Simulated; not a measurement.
## Rocksalt alloy of MgO and CdO (16 of 64 Mg sites exchanged), 128 atoms

PAW, plane waves. PBEsol relaxation of volume and atoms (shape held) at the single k point (½, ½, ½); single points on the relaxed atoms at the Γ point alone, onto which points of the small cell's zone fold. Arrangement: random. No spin–orbit coupling unless named.

Relaxed structure:

```yaml
crystal:
  lattice:
    - [0.00000, 8.72151, 8.72151]
    - [8.72151, 0.00000, 8.72151]
    - [8.72151, 8.72151, 0.00000]
  atoms:
    - { symbol: O, position: [0.37770, 0.12401, 0.12497] }
    - { symbol: O, position: [0.86709, 0.12842, 0.12078] }
    - { symbol: O, position: [0.11939, 0.38422, 0.38147] }
    - { symbol: O, position: [0.38170, 0.63008, 0.11985] }
    - { symbol: O, position: [0.36923, 0.13139, 0.62011] }
    - { symbol: O, position: [0.61032, 0.37638, 0.37286] }
    - { symbol: O, position: [0.87883, 0.63441, 0.11954] }
    - { symbol: O, position: [0.87552, 0.10705, 0.64323] }
    - { symbol: O, position: [0.13993, 0.86181, 0.37106] }
    - { symbol: O, position: [0.12312, 0.36308, 0.88653] }
    - { symbol: O, position: [0.37877, 0.62081, 0.61440] }
    - { symbol: O, position: [0.63232, 0.88366, 0.36642] }
    - { symbol: O, position: [0.61383, 0.37382, 0.89001] }
    - { symbol: O, position: [0.87506, 0.63862, 0.61175] }
    - { symbol: O, position: [0.11804, 0.88059, 0.88245] }
    - { symbol: O, position: [0.63842, 0.86126, 0.87627] }
    - { symbol: O, position: [0.11824, 0.38424, 0.11719] }
    - { symbol: O, position: [0.38145, 0.12004, 0.38125] }
    - { symbol: O, position: [0.62418, 0.37566, 0.12547] }
    - { symbol: O, position: [0.86545, 0.13612, 0.36489] }
    - { symbol: O, position: [0.12868, 0.86624, 0.11973] }
    - { symbol: O, position: [0.13177, 0.36968, 0.61974] }
    - { symbol: O, position: [0.37050, 0.61626, 0.37881] }
    - { symbol: O, position: [0.63938, 0.87374, 0.12766] }
    - { symbol: O, position: [0.36167, 0.14002, 0.87280] }
    - { symbol: O, position: [0.61052, 0.38977, 0.62567] }
    - { symbol: O, position: [0.87487, 0.62881, 0.37260] }
    - { symbol: O, position: [0.88182, 0.11842, 0.88195] }
    - { symbol: O, position: [0.12698, 0.87536, 0.62574] }
    - { symbol: O, position: [0.38138, 0.61837, 0.88122] }
    - { symbol: O, position: [0.62932, 0.86862, 0.61857] }
    - { symbol: O, position: [0.87033, 0.62734, 0.88282] }
    - { symbol: O, position: [0.12783, 0.12100, 0.36363] }
    - { symbol: O, position: [0.38797, 0.37471, 0.11470] }
    - { symbol: O, position: [0.62534, 0.12431, 0.37571] }
    - { symbol: O, position: [0.88059, 0.36787, 0.11752] }
    - { symbol: O, position: [0.11738, 0.63314, 0.37982] }
    - { symbol: O, position: [0.36004, 0.87568, 0.12193] }
    - { symbol: O, position: [0.12584, 0.12332, 0.87683] }
    - { symbol: O, position: [0.37972, 0.36687, 0.61978] }
    - { symbol: O, position: [0.63402, 0.61925, 0.37944] }
    - { symbol: O, position: [0.87638, 0.87661, 0.12608] }
    - { symbol: O, position: [0.62482, 0.12420, 0.87452] }
    - { symbol: O, position: [0.88316, 0.38393, 0.61827] }
    - { symbol: O, position: [0.11099, 0.62611, 0.88568] }
    - { symbol: O, position: [0.37657, 0.88889, 0.62806] }
    - { symbol: O, position: [0.61928, 0.63341, 0.87923] }
    - { symbol: O, position: [0.86577, 0.86938, 0.63095] }
    - { symbol: O, position: [0.13207, 0.12999, 0.11889] }
    - { symbol: O, position: [0.62471, 0.12537, 0.12495] }
    - { symbol: O, position: [0.12003, 0.63093, 0.11661] }
    - { symbol: O, position: [0.13126, 0.11669, 0.63345] }
    - { symbol: O, position: [0.38086, 0.36732, 0.37868] }
    - { symbol: O, position: [0.62301, 0.62605, 0.11256] }
    - { symbol: O, position: [0.62606, 0.12284, 0.62689] }
    - { symbol: O, position: [0.88535, 0.38235, 0.36611] }
    - { symbol: O, position: [0.12155, 0.64113, 0.61403] }
    - { symbol: O, position: [0.36200, 0.89147, 0.37224] }
    - { symbol: O, position: [0.38024, 0.36957, 0.88284] }
    - { symbol: O, position: [0.62275, 0.62539, 0.62760] }
    - { symbol: O, position: [0.86872, 0.87251, 0.37889] }
    - { symbol: O, position: [0.87532, 0.35946, 0.88838] }
    - { symbol: O, position: [0.36729, 0.86927, 0.88065] }
    - { symbol: O, position: [0.87585, 0.87483, 0.87605] }
    - { symbol: Mg, position: [0.99882, 0.99849, 0.00242] }
    - { symbol: Mg, position: [0.99748, 0.50104, 0.00025] }
    - { symbol: Mg, position: [0.50138, 0.50016, 0.00214] }
    - { symbol: Mg, position: [0.50218, 0.00247, 0.49910] }
    - { symbol: Mg, position: [0.74582, 0.25132, 0.24729] }
    - { symbol: Mg, position: [0.99990, 0.50625, 0.49731] }
    - { symbol: Mg, position: [0.24941, 0.74721, 0.24926] }
    - { symbol: Mg, position: [0.24989, 0.24952, 0.74822] }
    - { symbol: Mg, position: [0.49752, 0.49819, 0.49830] }
    - { symbol: Mg, position: [0.75506, 0.75202, 0.24852] }
    - { symbol: Mg, position: [0.74950, 0.74927, 0.74963] }
    - { symbol: Mg, position: [0.24986, 0.25140, 0.00014] }
    - { symbol: Mg, position: [0.50275, 0.00313, 0.24874] }
    - { symbol: Mg, position: [0.74731, 0.24770, 0.00369] }
    - { symbol: Mg, position: [0.99904, 0.50706, 0.24511] }
    - { symbol: Mg, position: [0.24821, 0.74986, 0.99976] }
    - { symbol: Mg, position: [0.00135, 0.99545, 0.75649] }
    - { symbol: Mg, position: [0.25290, 0.24934, 0.50021] }
    - { symbol: Mg, position: [0.49831, 0.49901, 0.24881] }
    - { symbol: Mg, position: [0.75431, 0.74969, 0.00026] }
    - { symbol: Mg, position: [0.24971, 0.75019, 0.49837] }
    - { symbol: Mg, position: [0.49929, 0.49914, 0.75374] }
    - { symbol: Mg, position: [0.75016, 0.75274, 0.49645] }
    - { symbol: Mg, position: [0.00099, 0.24610, 0.00094] }
    - { symbol: Mg, position: [0.24969, 0.00097, 0.24599] }
    - { symbol: Mg, position: [0.50123, 0.24753, 0.00205] }
    - { symbol: Mg, position: [0.75055, 0.00154, 0.24832] }
    - { symbol: Mg, position: [0.99739, 0.75393, 0.00003] }
    - { symbol: Mg, position: [0.49837, 0.75004, 0.99921] }
    - { symbol: Mg, position: [0.24865, 0.00075, 0.75337] }
    - { symbol: Mg, position: [0.49899, 0.24819, 0.49939] }
    - { symbol: Mg, position: [0.74989, 0.99552, 0.75407] }
    - { symbol: Mg, position: [0.99837, 0.75248, 0.49802] }
    - { symbol: Mg, position: [0.24639, 0.00178, 0.99811] }
    - { symbol: Mg, position: [0.75353, 0.99945, 0.00094] }
    - { symbol: Mg, position: [0.00188, 0.25276, 0.24289] }
    - { symbol: Mg, position: [0.24915, 0.49970, 0.00028] }
    - { symbol: Mg, position: [0.25115, 0.00079, 0.50248] }
    - { symbol: Mg, position: [0.50207, 0.24909, 0.25048] }
    - { symbol: Mg, position: [0.74973, 0.49837, 0.00110] }
    - { symbol: Mg, position: [0.74690, 0.99893, 0.49957] }
    - { symbol: Mg, position: [0.99758, 0.75225, 0.24908] }
    - { symbol: Mg, position: [0.00347, 0.24542, 0.75350] }
    - { symbol: Mg, position: [0.25093, 0.49791, 0.49880] }
    - { symbol: Mg, position: [0.49735, 0.25061, 0.75118] }
    - { symbol: Mg, position: [0.75151, 0.50529, 0.49860] }
    - { symbol: Mg, position: [0.99745, 0.75111, 0.75218] }
    - { symbol: Mg, position: [0.50049, 0.75119, 0.75018] }
    - { symbol: Cd, position: [0.49985, 0.99548, 0.00035] }
    - { symbol: Cd, position: [0.99764, 0.99582, 0.49793] }
    - { symbol: Cd, position: [0.24971, 0.25465, 0.24968] }
    - { symbol: Cd, position: [0.75004, 0.25395, 0.75178] }
    - { symbol: Cd, position: [0.25205, 0.74817, 0.75304] }
    - { symbol: Cd, position: [0.00235, 0.99832, 0.24617] }
    - { symbol: Cd, position: [0.49720, 0.99769, 0.75194] }
    - { symbol: Cd, position: [0.74821, 0.25594, 0.49987] }
    - { symbol: Cd, position: [0.99944, 0.50055, 0.74948] }
    - { symbol: Cd, position: [0.00359, 0.24284, 0.50291] }
    - { symbol: Cd, position: [0.25184, 0.50428, 0.24697] }
    - { symbol: Cd, position: [0.75057, 0.50017, 0.24430] }
    - { symbol: Cd, position: [0.24773, 0.49706, 0.75180] }
    - { symbol: Cd, position: [0.49838, 0.75812, 0.49704] }
    - { symbol: Cd, position: [0.74966, 0.50125, 0.75516] }
    - { symbol: Cd, position: [0.49902, 0.75029, 0.24985] }
```

Problem. What are the mean bond lengths by pair (pairs within 1.2 times the sum of covalent radii, less contacts 15 % beyond the pair's median; cation–cation pairs of compounds aside; long ionic contacts are cut short by that bound)?

Solution. Cd–O 2.271 ± 0.034 Å (standard deviation, 96 bonds); Mg–O 2.153 ± 0.049 Å (standard deviation, 288 bonds).

Problem. What gap lies between the top filled and the lowest empty level in the single points?

Solution. HSE06 with spin–orbit coupling 3.69 eV (11 min on NVIDIA GB300).
